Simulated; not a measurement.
Theory: DFT PBE, scalar-relativistic, plane waves, PAW. Several structures of Hg3TeP3 were relaxed, and the powder pattern of one of them was computed from 10° to 70° in 2θ (λ = 1.5406 Å; lines under 1 % are left out).

Cu Kα1 powder pattern (kinematic, no thermal factors).
2θ (°) (relative intensity): 12.22 (100), 17.84 (5), 21.69 (44), 24.59 (24), 30.55 (33), 31.17 (1), 33.59 (14), 36.14 (46), 37.25 (14), 38.29 (67), 40.09 (16), 41.60 (5), 44.20 (25), 49.34 (3), 50.17 (12), 50.41 (6), 52.88 (29), 55.07 (10), 57.02 (3), 61.55 (5), 62.66 (4), 63.59 (20), 64.33 (2), 65.00 (10), 66.42 (11), 67.35 (3), 69.40 (3)

Question: Which structure gives it?
A.

```
Hg Te P
1.0
     5.73495    0.00000    0.00000
    -2.86748    4.96662    0.00000
     0.00000    0.00000    7.23494
Hg Te P
3 1 3
Direct
  0.50005 0.49995 0.32701
  0.50005 0.00010 0.32701
  0.99990 0.49995 0.32701
  0.00000 0.00000 0.60028
  0.20666 0.79334 0.91029
  0.20666 0.41332 0.91029
  0.58668 0.79334 0.91029
```

B.

```
Hg Te P
1.0
    -2.48109    2.48109    7.89248
     2.48109   -2.48109    7.89248
     2.48109    2.48109   -7.89248
Hg Te P
3 1 3
Direct
  0.47683 0.97683 0.50000
  0.97683 0.47683 0.50000
  0.27776 0.27776 0.00000
  0.08255 0.08255 0.00000
  0.78990 0.78990 0.00000
  0.31655 0.81655 0.50000
  0.81655 0.31655 0.50000
```

C.

```
Hg Te P
1.0
     6.92331    0.00000    0.00000
     0.00000    3.31200    0.00000
    -0.62177    0.00000    7.90908
Hg Te P
3 1 3
Direct
  0.43893 0.00000 0.40574
  0.23597 0.50000 0.63255
  0.87731 0.50000 0.09242
  0.83860 0.50000 0.44530
  0.65109 0.00000 0.89984
  0.21622 0.50000 0.95981
  0.40853 0.00000 0.06034
```

Answer: A. Its strongest line, at 2θ = 12.22°, has d = λ/(2 sin θ) = 7.235 Å and is the (0 0 1) reflection of the conventional P3m1 cell with a = 5.735 Å, c = 7.235 Å. The others have their strongest lines at 27.8° (B); 17.7° (C).

The cells needn't be stable.
